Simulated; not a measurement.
A free-standing Janus 1T monolayer of PtSSe was put through the program (plane waves). The starting cell comes from a relaxation with PBE.

Starting structure:
```
Pt S Se
1.0
     3.66044    0.00000    0.00000
    -1.83022    3.17003    0.00000
     0.00000    0.00000   29.87351
Pt S Se
1 1 1
Direct
  0.00000 0.00000 0.30273
  0.33333 0.66667 0.34306
  0.66667 0.33333 0.25802
```
Periodic in the plane only; c spans the vacuum.

Main lines of the log:
```
Pseudopotential: Pt, paw, valence charge 18, recommended cutoff 420 eV
Pseudopotential: S, paw, valence charge 6, recommended cutoff 420 eV
Pseudopotential: Se, paw, valence charge 16, recommended cutoff 420 eV
Crystal: 3 atoms, lattice volume = 346.644 Å³
Basis set: ecut = 420 eV, 6747 PW (Γ)
Bands: 24, of which v1, the nominal top of the filled ones, is band 20 counted from 1 (19 counted from 0)
Symmetry: 6 space group operations
Space group: P3m1 (ITA 156)
k-points: 19 of 144 (time reversal used)
preconditioner: auto → Resta (q_TF=auto, 1.904 Å⁻¹)  ε∞=2.1  [insulator: Δε(μ)=1.473 eV  σ=0.020 eV  ℏωp=9.4 eV]
SCF 1 converged in 10 iterations: F = -18694.000637 eV  dr2 = 1.96e-9
relax step 1: F+E_penalty+E_count = -18694.00063697 eV  max|allowed force component| = 4.599e-1 eV/Å  Δτ_max = 0.0000 Å  P = -2.481 N/m  Ω = 346.644 Å³
SCF 2 converged in 8 iterations: F = -18694.020443 eV  dr2 = 5.32e-8
relax step 2: F+E_penalty+E_count = -18694.02044348 eV  max|allowed force component| = 3.814e-1 eV/Å  Δτ_max = 0.0431 Å  P = +0.603 N/m  Ω = 340.251 Å³
SCF 3 converged in 7 iterations: F = -18694.028240 eV  dr2 = 1.06e-7
relax step 3: F+E_penalty+E_count = -18694.02824040 eV  max|allowed force component| = 4.126e-2 eV/Å  Δτ_max = 0.0290 Å  P = -0.132 N/m  Ω = 339.102 Å³
SCF 4 converged in 6 iterations: F = -18694.028421 eV  dr2 = 3.28e-8
relax step 4: F+E_penalty+E_count = -18694.02842052 eV  max|allowed force component| = 1.124e-2 eV/Å  Δτ_max = 0.0029 Å  P = -0.025 N/m  Ω = 338.370 Å³
SCF 5 converged in 8 iterations: F = -18694.028431 eV  dr2 = 2.54e-10
relax step 5: F+E_penalty+E_count = -18694.02843062 eV  max|allowed force component| = 1.024e-3 eV/Å  Δτ_max = 0.0005 Å  P = -0.002 N/m  Ω = 338.259 Å³
SCF 6 converged in 8 iterations: F = -18694.028161 eV  dr2 = 1.84e-12
relax step 6: F+E_penalty+E_count = -18694.02816106 eV  max|allowed force component| = 1.053e-3 eV/Å  Δτ_max = 0.0000 Å  P = -0.000 N/m  Ω = 338.259 Å³  (SCF on a basis re-selected at this cell)
Free energy (F): -18694.028161 eV
Fermi energy:    -5.208561 eV
--- Per-component energies (eV) ---
  E_band       = -1334.419551
  E_kinetic    = 862.315443
  E_local      = -85153.514865
  E_nonlocal   = -361.554008
  E_hartree    = 41942.346215
  E_xc         = -459.462037
  E_vxc        = -487.399169
  E_paw        = -11768.502915
  E_vpaw       = -78.958942
  E_ewald      = 36242.987028
  E_core_change = 1.357381
--- Forces (eV/Å), atoms counted from 1 ---
  atom   1  Pt      0.00000      0.00000    -0.00105
  atom   2  S       0.00000      0.00000      0.00100
  atom   3  Se      0.00000      0.00000      0.00006
--- 2D stress c σ (N/m, compression-positive) ---
       -0.000437       0.000000       0.000000
        0.000000      -0.000437       0.000000
        0.000000       0.000000       0.000000
  P = ½ c Tr σ = -0.0004 N/m
--- Relaxed structure (5 steps of the walk, 5 accepted, 1 SCFs on fresh bases) ---
  F+E_penalty+E_count = -18694.02816106 eV   max|allowed force component| = 1.053e-3 eV/Å
  cell:  # Å, volume = 338.2590 Å³
    - [3.615898, 0.000000, 0.000000]
    - [-1.807949, 3.131460, 0.000000]
    - [0.000000, 0.000000, 29.873512]
  atoms:
    - { symbol: Pt, position: [0.000000, 0.000000, 0.302762] }
    - { symbol: S, position: [0.333333, 0.666667, 0.342662] }
    - { symbol: Se, position: [0.666667, 0.333333, 0.258387] }
```

Q: What input produced it? Give the YAML.

A:
```yaml
crystal:
  # lattice and atoms as above
  periodic: [true, true, false]
kpoints:
  mp_grid: { grid: [12, 12, 1] }
hamiltonian:
  xc: pbesol
scf:
  occupations: { method: fermi_dirac, width: 0.02 }
relax:
  f_tol: 0.005
  cell: {}
```
A stress in N/m and a mesh with one point along c mark a sheet. The relax steps with a changing cell volume need the relax block with cell. The lines shown narrow the functional down without fixing it; this is the one that was run. This is the file that was run; thresholds and some counts can't be read off the log exactly.

Q: It took 9.4 s on 1 × NVIDIA H100 80GB HBM3 with 2 threads of AMD EPYC 7R13 Processor (Zen 3), with other jobs on the host, load about 2.4 per core. What peak of host memory did it reach?

A: About 1.3 GiB.

The cell comes from a prototype generator: it can be a known phase or a hypothetical one. Spin polarisation is off.
